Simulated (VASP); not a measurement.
# Settings for TiO₂: refit of a machine-learned force field

TiO₂, P4_2/mnm (no. 136), 24 atoms in the cell. PBE, machine-learned force field (refit); PAW potentials Ti, O (PBE set). VASP 6.6.1.

Wanted: force error on test frames within 10 %.

Atoms in the training cell: 24; Temperature the field is meant for (K): 300.

The series start from ML_AFILT2: 0.002; ML_NHYP: 4; ML_RCUT2: 5; ML_MRB2: 8; ML_EPS_LOW: 1e-11; angular filter: default. Each series keeps the choices made before it, and each single choice may use up half of a tolerance.

## ML_AFILT2

| ML_AFILT2 | Force error on test frames (meV/Å) | Time for an MD step (ms) |
|---|---|---|
| 0.002 | 28.19 | 9.3 |
| 0.0005 | 27.8 | 8.7 |
| 0.01 | 29.86 | 8.6 |
| 0.05 | 34.82 | 8.8 |

Chosen: 0.0005, the value with the lowest error.

## ML_NHYP

| ML_NHYP | Force error on test frames (meV/Å) | Time for an MD step (ms) |
|---|---|---|
| 4 | 27.8 | 8.7 |
| 1 | 36.88 | 8.7 |
| 2 | 29.54 | 8.5 |
| 3 | 28.25 | 8.6 |
| 6 | 27.59 | 8.6 |

Chosen: 6.

## ML_RCUT2

| ML_RCUT2 | Force error on test frames (meV/Å) | Time for an MD step (ms) |
|---|---|---|
| 5 | 27.59 | 8.6 |
| 3.5 | 33.22 | 6.1 |
| 4 | 28.88 | 6.5 |
| 6 | 29.72 | 10 |
| 7 | 33.28 | 15 |

Chosen: 5.

## ML_MRB2

| ML_MRB2 | Force error on test frames (meV/Å) | Time for an MD step (ms) |
|---|---|---|
| 3 | 45.08 | 4.8 |
| 4 | 31.54 | 5.7 |
| 6 | 27.57 | 7.2 |
| 8 | 27.59 | 8.6 |
| 12 (reference) | 27.4 | 13 |

Chosen: 6, the loosest value from which every tighter one stays within half of the tolerance.

## ML_EPS_LOW

| ML_EPS_LOW | Force error on test frames (meV/Å) | Time for an MD step (ms) |
|---|---|---|
| 1e-5 | 96.28 | 6.0 |
| 1e-7 | 38.37 | 6.4 |
| 1e-9 | 27.57 | 6.6 |
| 1e-11 | 27.57 | 7.2 |
| 1e-13 (reference) | 27.57 | 7.1 |

Chosen: 1e-9.

## Angular filter

| Angular filter | Force error on test frames (meV/Å) | Time for an MD step (ms) |
|---|---|---|
| default | 27.57 | 6.6 |
| ML_IAFILT2=1 | 29.83 | 6.0 |
| ML_LAFILT2=.FALSE. | 27.14 | 10 |

Chosen: default; no other choice that stays within half of the tolerance saves 30 % of the time.

## All choices together

| Input | Force error on test frames (meV/Å) | Time for an MD step (ms) |
|---|---|---|
| Bayesian refit, no fast mode (naive) | 36.02 | 290 |
| chosen settings | 27.57 | 6.6 |
| reference settings throughout | 27.4 | 9.8 |

The tolerance is met.

## The input

INCAR.step1:
```
SYSTEM = TiO2
LCHARG = .False. ; LWAVE = .False.
ML_AFILT2 = 5E-4 ; ML_EPS_LOW = 1E-9
ML_LMLFF = .True. ; ML_MODE = refit
ML_MRB2 = 6 ; ML_NHYP = 6
ML_RCUT2 = 5.0
```

INCAR.step2:
```
SYSTEM = TiO2
IBRION = 11 ; ISIF = 2
ISYM = 0 ; LCHARG = .False.
LWAVE = .False. ; ML_IERR = 1
ML_LMLFF = .True. ; ML_MODE = run
ML_OUTPUT_MODE = 1 ; NSW = 14
```

INCAR.step3:
```
SYSTEM = TiO2
IBRION = 0 ; ISIF = 2
ISYM = 0 ; LANGEVIN_GAMMA = 10 10
LCHARG = .False. ; LWAVE = .False.
MDALGO = 3 ; ML_IERR = 50
ML_LMLFF = .True. ; ML_MODE = run
ML_OUTBLOCK = 10 ; NBLOCK = 300
NSW = 300 ; POTIM = 1.5
RANDOM_SEED = 926504 0 0 ; TEBEG = 300
TEEND = 300
```

KPOINTS:
```
k-points
0
Gamma
  1 1 1
```

POSCAR.step1:
```
TiO2
1.0
    4.5998373239      4.5998373239      0.0000000000
   -4.5998373239      4.5998373239      0.0000000000
    0.0000000000      0.0000000000      5.9184271200
Ti O
8 16
Direct
    0.0000000000      0.0000000000      0.2500000000
    0.0000000000      0.0000000000      0.7500000000
    0.5000000000      0.5000000000      0.2500000000
    0.5000000000      0.5000000000      0.7500000000
    0.5000000000      0.0000000000      0.0000000000
    0.5000000000      0.0000000000      0.5000000000
    0.0000000000      0.5000000000      0.0000000000
    0.0000000000      0.5000000000      0.5000000000
    0.3043213200      0.0000000000      0.2500000000
    0.3043213200      0.0000000000      0.7500000000
    0.8043213200      0.5000000000      0.2500000000
    0.8043213200      0.5000000000      0.7500000000
    0.5000000000      0.3043213200      0.0000000000
    0.5000000000      0.3043213200      0.5000000000
    0.0000000000      0.8043213200      0.0000000000
    0.0000000000      0.8043213200      0.5000000000
    0.5000000000      0.6956786800      0.0000000000
    0.5000000000      0.6956786800      0.5000000000
    0.0000000000      0.1956786800      0.0000000000
    0.0000000000      0.1956786800      0.5000000000
    0.6956786800      0.0000000000      0.2500000000
    0.6956786800      0.0000000000      0.7500000000
    0.1956786800      0.5000000000      0.2500000000
    0.1956786800      0.5000000000      0.7500000000
```

POSCAR.step2:
```
TiO2
1.0
    4.664298000000      4.664298000000      0.000000000000
   -4.664298000000      4.664298000000      0.000000000000
    0.000000000000      0.000000000000      6.001366000000
Ti O
8 16
Direct
   -0.010281510000     -0.066995890000      0.273117820000
   -0.012788250000     -0.074496000000      0.769385270000
    0.516662510000      0.443606400000      0.260288760000
    0.512650190000      0.416416320000      0.765554490000
    0.468191960000     -0.063447940000      0.013432860000
    0.498688270000     -0.060306750000      0.516039260000
    0.027883060000      0.422103250000      0.004942070000
    0.004120860000      0.429221210000      0.517114300000
    0.297679530000     -0.069225380000      0.258250150000
    0.295206810000     -0.062297090000      0.772795080000
    0.811964960000      0.435148180000      0.276873250000
    0.816634410000      0.420848810000      0.763851730000
    0.507595760000      0.234178290000      0.020986110000
    0.493669470000      0.228220430000      0.531974160000
    0.019477320000      0.739989160000      0.006647790000
    0.012654020000      0.734840990000      0.522946840000
    0.487421800000      0.619886280000      0.018990470000
    0.502924610000      0.617466870000      0.513078310000
    0.000669660000      0.121943520000      0.032421360000
    0.012336700000      0.113488320000      0.516932730000
    0.688006480000     -0.091634870000      0.264637920000
    0.694971580000     -0.063378100000      0.765752030000
    0.195882610000      0.411290580000      0.260152670000
    0.204726390000      0.425624370000      0.748982240000
```

POSCAR.step3:
```
TiO2
1.0
   13.992892999095     13.992892999095      0.000000000000
  -13.992892999095     13.992892999095      0.000000000000
    0.000000000000      0.000000000000     12.002731340491
Ti O
144 288
Direct
    0.000000000000      0.000000000000      0.125000000000
    0.000000000000      0.000000000000      0.625000000000
    0.000000000000      0.333333333300      0.125000000000
    0.000000000000      0.333333333300      0.625000000000
    0.000000000000      0.666666666700      0.125000000000
    0.000000000000      0.666666666700      0.625000000000
    0.333333333300      0.000000000000      0.125000000000
    0.333333333300      0.000000000000      0.625000000000
    0.333333333300      0.333333333300      0.125000000000
    0.333333333300      0.333333333300      0.625000000000
    0.333333333300      0.666666666700      0.125000000000
    0.333333333300      0.666666666700      0.625000000000
    0.666666666700      0.000000000000      0.125000000000
    0.666666666700      0.000000000000      0.625000000000
    0.666666666700      0.333333333300      0.125000000000
    0.666666666700      0.333333333300      0.625000000000
    0.666666666700      0.666666666700      0.125000000000
    0.666666666700      0.666666666700      0.625000000000
    0.000000000000      0.000000000000      0.375000000000
    0.000000000000      0.000000000000      0.875000000000
    0.000000000000      0.333333333300      0.375000000000
    0.000000000000      0.333333333300      0.875000000000
    0.000000000000      0.666666666700      0.375000000000
    0.000000000000      0.666666666700      0.875000000000
    0.333333333300      0.000000000000      0.375000000000
    0.333333333300      0.000000000000      0.875000000000
    0.333333333300      0.333333333300      0.375000000000
    0.333333333300      0.333333333300      0.875000000000
    0.333333333300      0.666666666700      0.375000000000
    0.333333333300      0.666666666700      0.875000000000
    0.666666666700      0.000000000000      0.375000000000
    0.666666666700      0.000000000000      0.875000000000
    0.666666666700      0.333333333300      0.375000000000
    0.666666666700      0.333333333300      0.875000000000
    0.666666666700      0.666666666700      0.375000000000
    0.666666666700      0.666666666700      0.875000000000
    0.166666666700      0.166666666700      0.125000000000
    0.166666666700      0.166666666700      0.625000000000
    0.166666666700      0.500000000000      0.125000000000
    0.166666666700      0.500000000000      0.625000000000
    0.166666666700      0.833333333300      0.125000000000
    0.166666666700      0.833333333300      0.625000000000
    0.500000000000      0.166666666700      0.125000000000
    0.500000000000      0.166666666700      0.625000000000
    0.500000000000      0.500000000000      0.125000000000
    0.500000000000      0.500000000000      0.625000000000
    0.500000000000      0.833333333300      0.125000000000
    0.500000000000      0.833333333300      0.625000000000
    0.833333333300      0.166666666700      0.125000000000
    0.833333333300      0.166666666700      0.625000000000
    0.833333333300      0.500000000000      0.125000000000
    0.833333333300      0.500000000000      0.625000000000
    0.833333333300      0.833333333300      0.125000000000
    0.833333333300      0.833333333300      0.625000000000
    0.166666666700      0.166666666700      0.375000000000
    0.166666666700      0.166666666700      0.875000000000
    0.166666666700      0.500000000000      0.375000000000
    0.166666666700      0.500000000000      0.875000000000
    0.166666666700      0.833333333300      0.375000000000
    0.166666666700      0.833333333300      0.875000000000
    0.500000000000      0.166666666700      0.375000000000
[... 324 lines left out ...]
    0.565226226700      0.000000000000      0.875000000000
    0.565226226700      0.333333333300      0.375000000000
    0.565226226700      0.333333333300      0.875000000000
    0.565226226700      0.666666666700      0.375000000000
    0.565226226700      0.666666666700      0.875000000000
    0.898559560000      0.000000000000      0.375000000000
    0.898559560000      0.000000000000      0.875000000000
    0.898559560000      0.333333333300      0.375000000000
    0.898559560000      0.333333333300      0.875000000000
    0.898559560000      0.666666666700      0.375000000000
    0.898559560000      0.666666666700      0.875000000000
    0.065226226700      0.166666666700      0.125000000000
    0.065226226700      0.166666666700      0.625000000000
    0.065226226700      0.500000000000      0.125000000000
    0.065226226700      0.500000000000      0.625000000000
    0.065226226700      0.833333333300      0.125000000000
    0.065226226700      0.833333333300      0.625000000000
    0.398559560000      0.166666666700      0.125000000000
    0.398559560000      0.166666666700      0.625000000000
    0.398559560000      0.500000000000      0.125000000000
    0.398559560000      0.500000000000      0.625000000000
    0.398559560000      0.833333333300      0.125000000000
    0.398559560000      0.833333333300      0.625000000000
    0.731892893300      0.166666666700      0.125000000000
    0.731892893300      0.166666666700      0.625000000000
    0.731892893300      0.500000000000      0.125000000000
    0.731892893300      0.500000000000      0.625000000000
    0.731892893300      0.833333333300      0.125000000000
    0.731892893300      0.833333333300      0.625000000000
    0.065226226700      0.166666666700      0.375000000000
    0.065226226700      0.166666666700      0.875000000000
    0.065226226700      0.500000000000      0.375000000000
    0.065226226700      0.500000000000      0.875000000000
    0.065226226700      0.833333333300      0.375000000000
    0.065226226700      0.833333333300      0.875000000000
    0.398559560000      0.166666666700      0.375000000000
    0.398559560000      0.166666666700      0.875000000000
    0.398559560000      0.500000000000      0.375000000000
    0.398559560000      0.500000000000      0.875000000000
    0.398559560000      0.833333333300      0.375000000000
    0.398559560000      0.833333333300      0.875000000000
    0.731892893300      0.166666666700      0.375000000000
    0.731892893300      0.166666666700      0.875000000000
    0.731892893300      0.500000000000      0.375000000000
    0.731892893300      0.500000000000      0.875000000000
    0.731892893300      0.833333333300      0.375000000000
    0.731892893300      0.833333333300      0.875000000000
```

1 further input file isn't shown.

Commands (each step's output is kept before the next begins):
```
cat potpaw_PBE.64/Ti/POTCAR potpaw_PBE.64/O/POTCAR > POTCAR
cp ../ML_AB.train ML_AB
cp INCAR.step1 INCAR
cp POSCAR.step1 POSCAR
mpirun -np 8 vasp_gam > vasp.out
cp ML_FFN ML_FF
# POSCAR.test: 13 further structures after the one in POSCAR, taken evenly from XDATCAR of a force-field run
cp INCAR.step2 INCAR
cp POSCAR.step2 POSCAR
mpirun -np 8 vasp_gam < POSCAR.test > vasp.out
cp INCAR.step3 INCAR
cp POSCAR.step3 POSCAR
mpirun -np 8 vasp_gam > vasp.out
```

Limits: The settings are judged on half of the 14 test frames, all at one temperature; the other half is kept to check the outcome.

The chosen input took VASP 6.6.1 5.7 s on 8 cores (Intel Xeon 6975P-C (Granite Rapids)), a shared host.

## An input that fails: no force field in the folder

What the run shows: ERROR: ML_FF is missing, exiting.
